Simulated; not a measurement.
Ordered cells of (Ga,In)As on the zincblende lattice

Small ordered supercells, each relaxed with r2SCAN; x is the share of In. They stand for particular orderings, not for the random alloy. Computed values alone, no measurements; non-magnetic cells, some hypothetical.

- InGa₃As₄ (Amm2, 8 atoms): it is orthorhombic, Amm2 (No. 38); a = 4.085 Å, b = 8.179 Å, c = 11.572 Å in the conventional setting, 24.16 Å³ an atom. Around Ga lie 4 As at 2.47–2.51 Å; around Ga lie 4 As at 2.44–2.51 Å; around In lie 4 As at 2.58–2.60 Å; around As lie 4 Ga at 2.51 Å; around As lie 3 Ga at 2.47 Å and 1 In at 2.60 Å; around As lie 2 Ga at 2.44 Å and 2 In at 2.58 Å.
- InGa₂As₃ (Imm2, 6 atoms): it is orthorhombic, Imm2 (No. 44); conventional cell a = 4.101 Å, b = 12.323 Å, c = 5.828 Å, 24.54 Å³ an atom. Ga is surrounded by 4 As at 2.45–2.48 Å; As is surrounded by 3 Ga at 2.46–2.48 Å and 1 In at 2.64 Å; In is surrounded by 4 As at 2.61–2.64 Å; As is surrounded by 2 Ga at 2.45 Å and 2 In at 2.61 Å.
- InGaAs₂ (I-42d, 8 atoms): the symmetry is I-42d (No. 122, tetragonal); conventional cell a = 5.899 Å, c = 11.703 Å, 25.46 Å³ an atom. Ga has 4 As at 2.46 Å; As has 2 Ga at 2.46 Å and 2 In at 2.64 Å; In has 4 As at 2.64 Å.
- In₂GaAs₃ (P3m1, 6 atoms): it is trigonal, P3m1 (No. 156); conventional cell a = 4.220 Å, c = 10.347 Å, 26.60 Å³ an atom. Around Ga lie 4 As at 2.45–2.55 Å; around In lie 4 As at 2.61–2.65 Å; around In lie 4 As at 2.61–2.63 Å; around As lie 3 Ga at 2.55 Å and 1 In at 2.65 Å; around As lie 4 In at 2.61–2.63 Å; around As lie 1 Ga at 2.45 Å and 3 In at 2.61 Å.
- In₃GaAs₄ (Pmm2, 8 atoms): space group Pmm2 (No. 25), orthorhombic; a = 4.238 Å, b = 8.485 Å, c = 6.000 Å in the conventional setting, 26.97 Å³ an atom. Ga has 4 As at 2.47–2.51 Å; As has 2 Ga at 2.51 Å and 2 In at 2.64 Å; In has 4 As at 2.63–2.64 Å; As has 1 Ga at 2.47 Å and 3 In at 2.63–2.66 Å; In has 4 As at 2.63–2.66 Å; As has 4 In at 2.63 Å.

d is direct, i indirect.
```csv
cell,x,volume (Å³/atom),"gap, PBE (eV)","gap, r2SCAN (eV)","gap, HSE06 (eV)"
GaAs (zincblende),0,22.74,0.47 d (Γ),0.96 d (Γ),1.36 d (Γ)
"InGa3As4 (Amm2, 8 atoms)",0.250,24.16,0.01 i (Σ₀–Γ (0.90) → Γ),0.40 d (Γ),0.81 d (Γ)
"InGa2As3 (Imm2, 6 atoms)",0.333,24.54,0.05 d (Γ),0.51 d (Γ),0.88 d (Γ)
"InGaAs2 (I-42d, 8 atoms)",0.500,25.46,0.01 d (Γ),0.45 d (Γ),0.78 d (Γ)
"In2GaAs3 (P3m1, 6 atoms)",0.667,26.60,0,0.05 d (Γ),0.34 d (Γ)
"In3GaAs4 (Pmm2, 8 atoms)",0.750,26.97,0,0.17 d (Γ),0.50 d (Γ)
InAs (zincblende),1,28.50,0,0.08 d (Γ),0.36 d (Γ)
```

Against the straight line between the end members the volume departs by -0.1 % (InGa₃As₄ (Amm2, 8 atoms)), -0.5 % (InGa₂As₃ (Imm2, 6 atoms)), -0.6 % (InGaAs₂ (I-42d, 8 atoms)), +0.1 % (In₂GaAs₃ (P3m1, 6 atoms)), -0.3 % (In₃GaAs₄ (Pmm2, 8 atoms)).

Spin-orbit coupling is left out, which matters wherever the heavy atoms make up the band edges.

Gaps or overlaps of about a tenth of an eV are at the limit of these meshes: between the points read a gap can be smaller or closed.

The meshes of the hybrids are coarse, so their gaps aren't converged to the digits shown.

Time and hardware: 36 timed runs behind this (inputs of 2 to 8 atoms) took 1.5 s to 11 min of wall time each (median 46 s), on 2 to 4 threads of various AMD EPYC, Arm Neoverse and Intel Xeon processors, plus one NVIDIA H100 GPU for 3 of the runs. Among them: r2SCAN single point (7 runs), 2.1 to 63 s each on 2 to 4 threads; PBE band structure (7 runs), 1.5 to 67 s each on 2 to 4 threads; PBE relaxation (7 runs), 3 s to 2.8 min each on 2 to 4 threads; r2SCAN relaxation (7 runs), 6.6 s to 3.6 min each on 2 to 4 threads; HSE06 single point (7 runs), 36 s to 11 min each on 2 to 4 threads, plus one NVIDIA H100 GPU for 3 of the runs. Launch command of the longest: `dft run input.yaml --threads 4 --pin off --max-ram 6451MiB --backend cpu --events-out ev --progress --plain --runs-dir out`. This isn't a like-for-like benchmark. The hosts were shared, and the program was a development build.
